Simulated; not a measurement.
Level of theory: DFT PBE, scalar-relativistic, plane waves, PAW. Settings: cutoff 420 eV, Γ-centred meshes spaced at most about 0.3 Å⁻¹, and about 0.25 Å⁻¹ or finer for metals (2π included), Gaussian smearing. No spin polarisation in the final relaxations.

Temperature and zero-point effects are left out. All come from trial cells, and lower structures may exist.

Task: These unrelaxed guesses for Ge2Sb2Te are each relaxed within their symmetry. Order them by the energy at which they end, lowest first.
A.

```
Ge Sb Te
1.0
    -2.25447    2.25447    6.21340
     2.25447   -2.25447    6.21340
     2.25447    2.25447   -6.21340
Ge Sb Te
2 2 1
Direct
  0.64314 0.64314 0.00000
  0.35686 0.35686 0.00000
  0.25000 0.75000 0.50000
  0.75000 0.25000 0.50000
  0.00000 0.00000 0.00000
```

B.

```
Ge Sb Te
1.0
     4.11235    0.00000    0.00000
    -2.05617    3.56140    0.00000
     0.00000    0.00000    7.36941
Ge Sb Te
2 2 1
Direct
  0.66667 0.33333 0.80068
  0.33333 0.66667 0.19932
  0.66667 0.33333 0.35374
  0.33333 0.66667 0.64626
  0.00000 0.00000 0.00000
```

C.

```
Ge Sb Te
1.0
     4.58810    0.00000    0.00000
    -2.29405    3.97341    0.00000
     0.00000    0.00000    8.08820
Ge Sb Te
2 2 1
Cartesian
  0.0000 2.6489 4.0441
  2.2941 1.3245 4.0441
  0.0000 2.6489 0.0000
  2.2941 1.3245 0.0000
  0.0000 0.0000 4.0441
```

D.

```
Ge Sb Te
1.0
     8.10104    0.00000    0.00000
     0.00000    8.10104    0.00000
     0.00000    0.00000    4.27477
Ge Sb Te
4 4 2
Direct
  0.36986 0.13014 0.00000
  0.13014 0.63014 0.00000
  0.86986 0.36986 0.00000
  0.63014 0.86986 0.00000
  0.67300 0.17300 0.50000
  0.32700 0.82700 0.50000
  0.82700 0.67300 0.50000
  0.17300 0.32700 0.50000
  0.50000 0.50000 0.00000
  0.00000 0.00000 0.00000
```

Result: B (ends in P-3m1, 0 meV/atom), C (ends in P6/mmm, 66 meV/atom), A (ends in I4/mmm, 129 meV/atom), D (ends in P4/mbm, 147 meV/atom). Even the lowest end lies +0.12 eV/atom against the elements.

Spin–orbit coupling, which can matter for Sb and Te, is left out. Cells relaxed within their symmetry can be saddle points. Some structure types and database cells were kept out of the candidates from the start, so a known form may be missing.

Timing: 4 of the runs behind this (PBE cell relaxation; inputs of 5 to 10 atoms) took 3.1 to 17 min of wall time each, on one thread of AMD EPYC (Zen 3). Launch command: `dft run input.yaml --threads 1 --pin off --max-ram 2560MiB --backend cpu --events-out ev --progress --plain --runs-dir out`. The hosts were shared with other jobs. The program was a development build.
